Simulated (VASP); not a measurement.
The system is TePd.

```
Pd Te
1.0
     4.03477    0.00000    0.00000
    -2.01739    3.49422    0.00000
     0.00000    0.00000    3.93774
Pd Te
1 1
Direct
  0.00000 0.00000 0.00000
  0.66667 0.33333 0.50000
```

Measurements of this composition are mostly on another form, of space group No. 194.

```yaml
Program: VASP 6.6.1
Task: single point
Functional: PBE
Potentials_or_basis: VASP PAW PBE potentials, release 64 (Pd, Te)
Cutoff: 520 eV
k_mesh: 8 × 8 × 7
Occupations: fermi-dirac, width 0.05 eV
Spin: no spin polarisation
```

On this cell: pressure -11.2 GPa; largest force under 0.003 eV/Å; band gap on the k mesh none (metal or under the smearing width).

The same run follows on a disturbed copy (atoms moved at random, drawn with an rms of 0.05 Å):

```xyz
2
Lattice="4.0348 0.0000 0.0000 -2.0174 3.4942 0.0000 0.0000 0.0000 3.9377" Properties=species:S:1:pos:R:3 pbc="T T T"
Pd    0.0271    0.0113   -0.0529
Te    1.9645    1.1512    1.9899
```

Problem. What does the disturbed cell give?

Solution. The energy (extrapolated to zero smearing) moves by -3.6 meV/atom; pressure -11.1 GPa; largest force 0.127 eV/Å; band gap on the k mesh none (metal or under the smearing width).

Forces in eV/Å, atoms in the order of the input:
```
Pd   0.049  0.018 -0.116
Te  -0.049 -0.018  0.116
```

Stress tensor (GPa, compression positive):
```
 -9.58  -0.54  -0.13
 -0.54  -9.29  -0.05
 -0.13  -0.05 -14.29
```

The energy falls, though the first cell shows no forces: that form is unstable against this distortion, unless noise or another electronic state is at work.

Of two timed runs behind this (PBE single point; inputs of 2 atoms), the shorter took 31 s of wall time and the longer 2.6 min, on one MPI rank of Intel Xeon Platinum 8259CL (Skylake/Cascade Lake). Launch command: `mpirun -np 1 vasp_std > vasp.out`. The hosts were shared with other jobs.
